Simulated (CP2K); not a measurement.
# TiAs (Pm-3m) in CP2K: reference runs

How does TiAs come out in PBE? The cell is run as given and disturbed.

All numbers are computed with CP2K 2026.2; they aren't measurements. Logs are shortened: lines on timing, memory, paths and dates and some standing lists are left out, and cuts for length are marked.

## 1. The structure

It takes space group Pm-3m (No. 221, cubic). The conventional cell has a = 3.195 Å, b = 3.195 Å, c = 3.195 Å, α = 90.00°, β = 90.00°, γ = 90.00°. Ti (site symmetry m-3m) is surrounded by 8 As at 2.77 Å. Around As (site symmetry m-3m) lie 8 Ti at 2.77 Å.

The cell was built by a generator and needn't be a form met in nature.

## 2. Single point, PBE

Input file tias_scf.inp:

```
&GLOBAL
  PROJECT tias_scf
  RUN_TYPE ENERGY_FORCE
  PRINT_LEVEL LOW
&END GLOBAL
&FORCE_EVAL
  METHOD QS
  STRESS_TENSOR ANALYTICAL
  &DFT
    BASIS_SET_FILE_NAME BASIS_MOLOPT_UZH
    POTENTIAL_FILE_NAME POTENTIAL_UZH
    &MGRID
      CUTOFF 450
      REL_CUTOFF 60
      NGRIDS 5
    &END MGRID
    &QS
      METHOD GPW
      EPS_DEFAULT 1.0E-10
    &END QS
    &KPOINTS
      SCHEME MONKHORST-PACK 8 8 8
      GAMMA_CENTERED T
      SYMMETRY T
      SYMMETRY_BACKEND SPGLIB
    &END KPOINTS
    &SCF
      SCF_GUESS ATOMIC
      EPS_SCF 1.0E-6
      MAX_SCF 100
      ADDED_MOS 13
      CHOLESKY OFF
      EPS_EIGVAL 1.0E-7
      &DIAGONALIZATION ON
        ALGORITHM STANDARD
      &END DIAGONALIZATION
      &MIXING ON
        METHOD BROYDEN_MIXING
        ALPHA 0.4
        BETA 1.5
        NBUFFER 8
      &END MIXING
      &SMEAR ON
        METHOD FERMI_DIRAC
        ELECTRONIC_TEMPERATURE [K] 580.226
      &END SMEAR
    &END SCF
    &XC
      &XC_FUNCTIONAL PBE
      &END XC_FUNCTIONAL
    &END XC
    &PRINT
      &KPOINTS ON
      &END KPOINTS
      &MULLIKEN ON
      &END MULLIKEN
      &MO ON
        ENERGIES T
        OCCUPATION_NUMBERS T
        &EACH
          QS_SCF 0
        &END EACH
        ADD_LAST NUMERIC
      &END MO
      &LOWDIN ON
      &END LOWDIN
      &HIRSHFELD ON
        SHAPE_FUNCTION DENSITY
      &END HIRSHFELD
      &E_DENSITY_CUBE ON
        STRIDE 1
      &END E_DENSITY_CUBE
      &V_HARTREE_CUBE ON
        STRIDE 1
      &END V_HARTREE_CUBE
      &ELF_CUBE ON
        STRIDE 1
      &END ELF_CUBE
    &END PRINT
  &END DFT
  &SUBSYS
    &CELL
      A 3.1946100000 0.0000000000 0.0000000000
      B 0.0000000000 3.1946100000 0.0000000000
      C 0.0000000000 0.0000000000 3.1946100000
      PERIODIC XYZ
    &END CELL
    &COORD
      SCALED
      Ti  0.5000000000 0.5000000000 0.5000000000
      As  0.0000000000 0.0000000000 0.0000000000
    &END COORD
    &KIND Ti
      BASIS_SET TZVP-MOLOPT-PBE-GTH-q12
      POTENTIAL GTH-PBE-q12
    &END KIND
    &KIND As
      BASIS_SET TZVP-MOLOPT-PBE-GTH-q5
      POTENTIAL GTH-PBE-q5
    &END KIND
    &PRINT
      &ATOMIC_COORDINATES ON
      &END ATOMIC_COORDINATES
      &CELL ON
      &END CELL
      &SYMMETRY ON
      &END SYMMETRY
    &END PRINT
  &END SUBSYS
  &PRINT
    &FORCES ON
    &END FORCES
    &STRESS_TENSOR ON
    &END STRESS_TENSOR
  &END PRINT
&END FORCE_EVAL
```

Potentials or basis: POTENTIAL_UZH Ti GTH-PBE-q12, As GTH-PBE-q5; TZVP-MOLOPT-PBE-GTH basis.

Launch:

```sh
OMP_NUM_THREADS=1 cp2k.psmp -i tias_scf.inp -o tias_scf.out
```

tias_scf.out:

```text

 CP2K| version string:                                       CP2K version 2026.2
 CP2K| Input file name                                              tias_scf.inp

 GLOBAL| Force Environment number                                              1
 GLOBAL| Basis set file name                                    BASIS_MOLOPT_UZH
 GLOBAL| Potential file name                                       POTENTIAL_UZH
 GLOBAL| MM Potential file name                                     MM_POTENTIAL
 GLOBAL| Coordinate file name                                      __STD_INPUT__
 GLOBAL| Method name                                                        CP2K
 GLOBAL| Project name                                                   tias_scf
 GLOBAL| Run type                                                   ENERGY_FORCE
 GLOBAL| FFT library                                                       FFTW3
[... 8 lines left out ...]
 GLOBAL| CPU model name                                                  UNKNOWN

 CELL| Volume [angstrom^3]:                                            32.602698
 CELL| Vector a [angstrom]:       3.195     0.000     0.000   |a| =     3.194610
 CELL| Vector b [angstrom]:       0.000     3.195     0.000   |b| =     3.194610
 CELL| Vector c [angstrom]:       0.000     0.000     3.195   |c| =     3.194610
 CELL| Angle (b,c), alpha [degree]:                                    90.000000
 CELL| Angle (a,c), beta  [degree]:                                    90.000000
 CELL| Angle (a,b), gamma [degree]:                                    90.000000
 CELL| Numerically orthorhombic:                                             YES
 CELL| Periodicity                                                           XYZ

 CELL_REF| Volume [angstrom^3]:                                        32.602698
 CELL_REF| Vector a [angstrom     3.195     0.000     0.000   |a| =     3.194610
 CELL_REF| Vector b [angstrom     0.000     3.195     0.000   |b| =     3.194610
 CELL_REF| Vector c [angstrom     0.000     0.000     3.195   |c| =     3.194610
 CELL_REF| Angle (b,c), alpha [degree]:                                90.000000
 CELL_REF| Angle (a,c), beta  [degree]:                                90.000000
 CELL_REF| Angle (a,b), gamma [degree]:                                90.000000
 CELL_REF| Numerically orthorhombic:                                         YES
 CELL_REF| Periodicity                                                       XYZ

[... 8 lines left out ...]
 TOTAL NUMBERS AND MAXIMUM NUMBERS

  Total number of            - Atomic kinds:                                   2
                             - Atoms:                                          2
                             - Shell sets:                                     2
                             - Shells:                                        18
                             - Primitive Cartesian functions:                 10
                             - Cartesian basis functions:                     59
                             - Spherical basis functions:                     52

  Maximum angular momentum of- Orbital basis functions:                        3
                             - Local part of the GTH pseudopotential:          2
                             - Non-local part of the GTH pseudopotential:      4

 MODULE QUICKSTEP: ATOMIC COORDINATES IN ANGSTROM

   Atom Kind Element         X             Y             Z       Z(eff)     Mass
      1    1 Ti   22      1.597305      1.597305      1.597305  12.0000  47.8670
      2    2 As   33      0.000000      0.000000      0.000000   5.0000  74.9216

 Crystal Symmetry Information
       International Symbol:                                               Pm-3m
       Point Group Symbol:                                                  m-3m
       Schoenflies Symbol:                                                  Oh^1
       Number of Symmetry Operations:                                         48

 SCF PARAMETERS         Density guess:                                    ATOMIC
                        --------------------------------------------------------
                        max_scf:                                             100
[... 7 lines left out ...]
                        --------------------------------------------------------
                        level_shift [a.u.]:                             0.000000
                        added MOs                                        13    0
                        --------------------------------------------------------
                        Mixing method:                            BROYDEN_MIXING
                                                charge density mixing in g-space
                        --------------------------------------------------------
                        Smear method:                                FERMI_DIRAC
                        Electronic temperature [K]:                        580.2
[... 19 lines left out ...]
 BRILLOUIN|     2           0.04688       -0.37500       -0.37500       -0.25000
 BRILLOUIN|     3           0.04688       -0.37500       -0.37500       -0.12500
 BRILLOUIN|     4           0.02344       -0.37500       -0.37500        0.00000
 BRILLOUIN|     5           0.02344       -0.37500       -0.37500        0.50000
 BRILLOUIN|     6           0.04688       -0.37500       -0.25000       -0.25000
[... 27 lines left out ...]
 BRILLOUIN|    34           0.00586        0.00000        0.50000        0.50000
 BRILLOUIN|    35           0.00195        0.50000        0.50000        0.50000
 *******************************************************************************

 Extrapolation method: initial_guess

 Number of electrons:                                                         17
 Number of occupied orbitals:                                                  9
 Number of molecular orbitals:                                                22

 Number of orbital functions:                                                 52
 Number of independent orbital functions:                                     52

 SCF WAVEFUNCTION OPTIMIZATION

  Step     Update method      Time    Convergence         Total energy    Change
  ------------------------------------------------------------------------------
     1 NoMix/Diag. 0.40E+00    2.7     1.05266458       -64.9087366345 -6.49E+01
     2 Broy./Diag. 0.40E+00    2.1     0.08401657       -65.0982048665 -1.89E-01
     3 Broy./Diag. 0.40E+00    2.1     0.02093827       -64.6106999715  4.88E-01
     4 Broy./Diag. 0.40E+00    2.0     0.01546076       -64.4519543093  1.59E-01
     5 Broy./Diag. 0.40E+00    2.0     0.00221765       -64.4310690320  2.09E-02
     6 Broy./Diag. 0.40E+00    2.0     0.00159342       -64.4173641349  1.37E-02
     7 Broy./Diag. 0.40E+00    2.0     0.00018323       -64.4197656258 -2.40E-03
     8 Broy./Diag. 0.40E+00    2.1     0.00008981       -64.4186601933  1.11E-03
     9 Broy./Diag. 0.40E+00    2.1     0.00001415       -64.4189845903 -3.24E-04
    10 Broy./Diag. 0.40E+00    2.1     0.00000619       -64.4189686112  1.60E-05
    11 Broy./Diag. 0.40E+00    2.1     0.00000235       -64.4190095701 -4.10E-05
    12 Broy./Diag. 0.40E+00    2.1     0.00000075       -64.4190119687 -2.40E-06

  *** SCF run converged in    12 steps ***

  Electronic density on regular grids:        -17.0000000000       -0.0000000000
  Core density on regular grids:               16.9999999983       -0.0000000017
  Total charge density on r-space grids:       -0.0000000017
  Total charge density g-space grids:          -0.0000000017

  Overlap energy of the core charge distribution:               0.00000000000005
  Self energy of the core charge distribution:               -120.17325962356405
  Core Hamiltonian energy:                                     30.33594565748380
  Hartree energy:                                              34.40303495835774
  Exchange-correlation energy:                                 -8.98401293941738
  Electronic entropic energy:                                  -0.00072002074814
  Fermi energy:                                                 0.37782427526724

  Total energy:                                               -64.41901196869784
  Total energy (extrapolated to T->0):                        -64.41865195832378

 MO| EIGENVALUES AND OCCUPATION NUMBERS FOR K POINT 1
 MO|
 MO|  Index      Eigenvalue [a.u.]        Eigenvalue [eV]             Occupation
 MO|      1              -1.710783             -46.552775               2.000000
 MO|      2              -0.841650             -22.902464               2.000000
 MO|      3              -0.841500             -22.898374               2.000000
 MO|      4              -0.841500             -22.898374               2.000000
 MO|      5               0.026108               0.710425               2.000000
 MO|      6               0.217820               5.927190               2.000000
[... 378 lines left out ...]
 MO|     21               1.110859              30.228001               0.000000
 MO|     22               1.223319              33.288209               0.000000
 MO| Sum:                                                              16.001585
 MO| E(Fermi):            0.377824 a.u.         10.281121 eV

 [... the levels of further k-points ...]

 The electron density is written in Cube    file format to the file:

 tias_scf-ELECTRON_DENSITY-1_0.cube

 !-----------------------------------------------------------------------------!
                     Mulliken Population Analysis

 #  Atom  Element  Kind  Atomic population                           Net charge
       1     Ti       1         11.920080                              0.079920
       2     As       2          5.079920                             -0.079920
 # Total charge                             17.000000                 -0.000000

 !-----------------------------------------------------------------------------!

 !-----------------------------------------------------------------------------!
                           Hirshfeld Charges

  #Atom  Element  Kind  Ref Charge     Population                    Net charge
      1       Ti     1      12.000         11.950                         0.050
      2       As     2       5.000          5.050                        -0.050

  Total Charge                                                           -0.000
 !-----------------------------------------------------------------------------!

 LOWDIN POPULATION ANALYSIS

 #  Atom  Element  Kind  Atomic population                           Net charge
       1     Ti       1         13.134521                             -1.134521
       2     As       2          3.865479                              1.134521
 # Total charge                             17.000000                 -0.000000

               ----- ELF is computed on the real space grid -----

 ELF is written in Cube    file format to the file:

 tias_scf-ELF_S1-1_0.cube

 ENERGY| Total FORCE_EVAL ( QS ) energy [hartree]            -64.419012577046104

 FORCES| Atomic forces [hartree/bohr]
 FORCES|   Atom     x               y               z               |f|
 FORCES|      1  4.94224822E-12  4.96153429E-12  4.90206346E-12   8.54826685E-12
 FORCES|      2  2.55908738E-13  2.38922624E-13  2.84356371E-13   4.51034198E-13
 FORCES| Sum     5.19815696E-12  5.20045691E-12  5.18641983E-12
 FORCES| Total atomic force                                       8.99802970E-12

 STRESS| Analytical stress tensor [bar]
 STRESS|                        x                   y                   z
 STRESS|      x        4.56123959498E+03  -5.01736481166E-07  -4.37952683539E-05
 STRESS|      y       -5.01736481166E-07   4.56125022355E+03   4.21003336014E-05
 STRESS|      z       -4.37952683539E-05   4.21003336014E-05   4.56106966953E+03
 STRESS| 1/3 Trace                                             4.56118649602E+03
 STRESS| Determinant                                           9.48928497840E+10

 STRESS| Eigenvectors and eigenvalues of the analytical stress tensor [bar]
 STRESS|                        1                   2                   3
 STRESS| Eigenvalues   4.56106966951E+03   4.56123959499E+03   4.56125022356E+03
 STRESS|      x           0.000257731532      0.999999965676     -0.000047146303
 STRESS|      y          -0.000233172309      0.000047206399      0.999999971701
 STRESS|      z           0.999999939603     -0.000257720531      0.000233184467
```

Wall time 34 s (1 thread of Arm Neoverse V2, shared host); peak memory 0.29 GiB.

What came out:

| Item | Value |
| --- | --- |
| Free energy | -1752.9305 eV |
| Pressure | 0.5 GPa |
| Band gap on the k mesh | none (metal or under the smearing width) |
| Mulliken charges | Ti +0.08; As -0.08 e |
| Hirshfeld charges | Ti +0.05; As -0.05 e |

Caveat: Mulliken charges move with the basis; the basis of atomic orbitals isn't converged, which shifts pressures, moduli and gaps.

## 3. Single point, PBE (atoms moved at random, drawn with an rms of 0.05 Å)

tias_scf.inp: that of step 2 with these lines changed.

```diff
@@ -44,3 +44,3 @@
         METHOD FERMI_DIRAC
-        ELECTRONIC_TEMPERATURE [K] 580.226
+        ELECTRONIC_TEMPERATURE 580.23
       &END SMEAR
@@ -69,11 +69,2 @@
       &END HIRSHFELD
-      &E_DENSITY_CUBE ON
-        STRIDE 1
-      &END E_DENSITY_CUBE
-      &V_HARTREE_CUBE ON
-        STRIDE 1
-      &END V_HARTREE_CUBE
-      &ELF_CUBE ON
-        STRIDE 1
-      &END ELF_CUBE
     &END PRINT
@@ -89,4 +80,4 @@
       SCALED
-      Ti  0.5000000000 0.5000000000 0.5000000000
-      As  0.0000000000 0.0000000000 0.0000000000
+      Ti  0.5106480000 0.4955630000 0.5096390000
+      As  -0.0016970000 -0.0121460000 -0.0050980000
     &END COORD
```

Potentials or basis: POTENTIAL_UZH Ti GTH-PBE-q12, As GTH-PBE-q5; TZVP-MOLOPT-PBE-GTH basis.

Launch:

```sh
OMP_NUM_THREADS=1 cp2k.psmp -i tias_scf.inp -o tias_scf.out
```

Run time: 47 s. Hardware: 1 thread of Arm Neoverse V2, shared host; peak memory 0.33 GiB.

It converged, with:

| Item | Value |
| --- | --- |
| Free energy | -1752.9234 eV |
| Pressure | 0.7 GPa |
| Largest force | 0.220 eV/Å |
| Band gap on the k mesh | none (metal or under the smearing width) |
| Mulliken charges | Ti +0.08; As -0.08 e |
| Hirshfeld charges | Ti +0.05; As -0.05 e |

Forces in eV/Å, atoms in the order of the input:
```
Ti  -0.131 -0.085 -0.155
As   0.131  0.082  0.156
```

Stress tensor (GPa, compression positive):
```
0.69 0.12 0.22
0.12 0.73 0.14
0.22 0.14 0.64
```

Levels at points of the mesh, in eV from the Fermi level:
| k point | band 6 | band 7 | band 8 | band 9 | band 10 | band 11 | band 12 | band 13 |
| --- | --- | --- | --- | --- | --- | --- | --- | --- |
| (0.00, 0.00, 0.00) | -1.31 | -1.30 | 0.75 | 0.78 | 0.80 | 1.84 | 1.85 | 1.86 |
| (0.00, 0.00, 0.50) | -6.68 | -0.98 | -0.97 | -0.48 | 2.01 | 2.69 | 5.45 | 5.49 |
| (0.00, 0.50, 0.00) | -6.68 | -0.98 | -0.97 | -0.48 | 2.01 | 2.69 | 5.43 | 5.48 |
| (0.00, 0.50, 0.50) | -4.33 | -4.33 | -1.30 | 0.78 | 0.81 | 2.10 | 2.70 | 3.02 |
| (0.50, 0.00, 0.00) | -6.68 | -0.98 | -0.97 | -0.48 | 2.01 | 2.69 | 5.44 | 5.49 |
| (0.50, 0.00, 0.50) | -4.33 | -4.33 | -1.30 | 0.77 | 0.80 | 2.12 | 2.70 | 3.01 |
| (0.50, 0.50, 0.00) | -4.33 | -4.33 | -1.30 | 0.79 | 0.81 | 2.09 | 2.70 | 3.02 |
| (0.50, 0.50, 0.50) | -4.79 | -4.79 | -4.78 | 2.76 | 2.76 | 3.22 | 3.23 | 3.25 |

Caveat: Mulliken charges move with the basis; the basis of atomic orbitals isn't converged, which shifts pressures, moduli and gaps.
